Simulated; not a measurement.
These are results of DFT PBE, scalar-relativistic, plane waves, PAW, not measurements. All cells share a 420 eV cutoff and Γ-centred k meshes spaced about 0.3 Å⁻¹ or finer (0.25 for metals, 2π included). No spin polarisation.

Relaxed structures of HfZr2Se4, with energies over the first row. Coordination counts Se atoms around Hf and Zr (those within 1.25 times the shortest such distance or 1.15 times the sum of covalent radii).

```tsv
#	form	sites	V (Å³/atom)	coordination	ΔE (meV/atom)
1	C2/m	Zr 4i; Hf 2a; Se 4i, 4i	22.7	Hf 6, Zr 6	0
2	Cmmm	Zr 4f; Hf 2a; Se 4i, 4h	22.4	Hf 6, Zr 6	40
```

A further structure, relaxed alike:

```cif
data_structure
_symmetry_space_group_name_H-M 'P 1'
_symmetry_Int_Tables_number 1
_cell_length_a 13.2667
_cell_length_b 13.2667
_cell_length_c 13.2667
_cell_angle_alpha 16.643
_cell_angle_beta 16.643
_cell_angle_gamma 16.643
_cell_volume 167.05
loop_
_atom_site_label
_atom_site_type_symbol
_atom_site_fract_x
_atom_site_fract_y
_atom_site_fract_z
_atom_site_occupancy
Zr1 Zr 0.58559 0.58559 0.58559 1
Zr2 Zr 0.41441 0.41441 0.41441 1
Hf1 Hf 0.00000 0.00000 0.00000 1
Se1 Se 0.87959 0.87959 0.87959 1
Se2 Se 0.12041 0.12041 0.12041 1
Se3 Se 0.70583 0.70583 0.70583 1
Se4 Se 0.29417 0.29417 0.29417 1
```

Question: Where does it fall in the ranking, and at what energy?

Answer: It is the highest, 186 meV/atom above row 1, with space group R-3m (No. 166) and 23.9 Å³/atom. Counting Se atoms around Hf and Zr, this cell and row 1 both have Hf 6, Zr 6. Zr is surrounded by 6 Se at 2.70–2.76 Å; Hf has 6 Se at 2.70 Å; Se on its first site is surrounded by 3 Zr at 2.70 Å; around Se on its second site lie 3 Hf at 2.70 Å and 3 Zr at 2.76 Å.

No dispersion correction is applied, so the spacing and binding between layers, chains or molecules are poorly described (R-3m), and this can change margins and order among such cells. These runs have no spin–orbit coupling, which can matter for Hf. Trial moments fell under 0.15 μB along the way in C2/m, Cmmm and R-3m; another start might hold them. Cells relaxed within their symmetry can be saddle points.

Wall time of the runs with 7 atoms in the input, where recorded: PBE single point (3 runs), 2.6 to 4.2 min each; PBE cell relaxation (3 runs), 7.4 to 26 min each. They ran on one thread of Intel Xeon at 2.5 GHz (Skylake/Cascade Lake). Launch command: `dft run input.yaml --threads 1 --pin off --max-ram 2560MiB --backend cpu --events-out ev --progress --plain --runs-dir out`. This isn't a like-for-like benchmark. The hosts were shared with other jobs. The program was a development build.
